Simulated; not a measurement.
## Notes on Bi$_{2}$Pt$_{3}$S$_{2}$

```
CELL_PARAMETERS angstrom
-4.32883 4.56170 4.34604
4.21981 -4.50181 4.17714
4.25235 4.42534 -4.28615
ATOMIC_POSITIONS crystal
Bi 0.49495 0.99194 0.48747
Bi 0.00624 0.01188 0.01528
Bi 0.00432 0.49233 0.48938
Bi 0.49296 0.49851 0.99060
Pt 0.26394 0.53325 0.30749
Pt 0.74492 0.97345 0.23512
Pt 0.28753 0.24768 0.54521
Pt 0.21061 0.74661 0.96214
Pt 0.54695 0.28982 0.24690
Pt 0.95873 0.22185 0.74846
S 0.93643 0.50860 0.99885
S 0.98171 0.93291 0.48963
S 0.55440 0.55075 0.54653
S 0.49608 0.01009 0.96213
```

Level: r2SCAN, no spin polarisation; 500 eV; 3×3×3 (shifted by 0.5, 0.5, 0 steps) mesh; fermi-dirac occupations (width 0.1 eV); the program, fixed geometry.

Problem. What is the formation energy?

Solution. -0.28 eV an atom against the elements' usual phases (free molecules for gases, crystals otherwise, with no correction for O₂ or N₂), so it is bound against them; other compounds may still compete. Relaxing would lower it.

Problem. Metal or insulator?

Solution. It is a metal, with about 3.8 states/eV a cell as the mean within 0.25 eV of the Fermi level, mostly Bi p (46 %), Pt d (28 %) and S p (14 %).

Problem. Which atom feels the largest force, and which way?

Solution. The largest is on S14: 2.01 eV/Å, components (-1.55, 1.13, -0.59). It makes 137° with the line to a nearest neighbour, Pt9 at 2.19 Å, pointing away from it.

Problem. What does the stress say?

Solution. The pressure is -6.3 GPa (compression positive), so with the atoms held at these fractions the cell would first shrink; the forces are large, so a full relaxation may end otherwise. The principal stresses -9.4, -6.0, -3.5 GPa differ, so its shape would change too.

Origin: a known structure type with other elements, at an estimated volume, so it need not be a known compound. Caveats: many states at the Fermi level without spin polarisation, so a magnetic state may lie lower; the k mesh is coarse if the cell is a metal; atoms or cell far from equilibrium.

Time and hardware: the run behind this (14 atoms in its input) needed 2.1 min (wall time) on one thread (processor not recorded). The program was a development build.
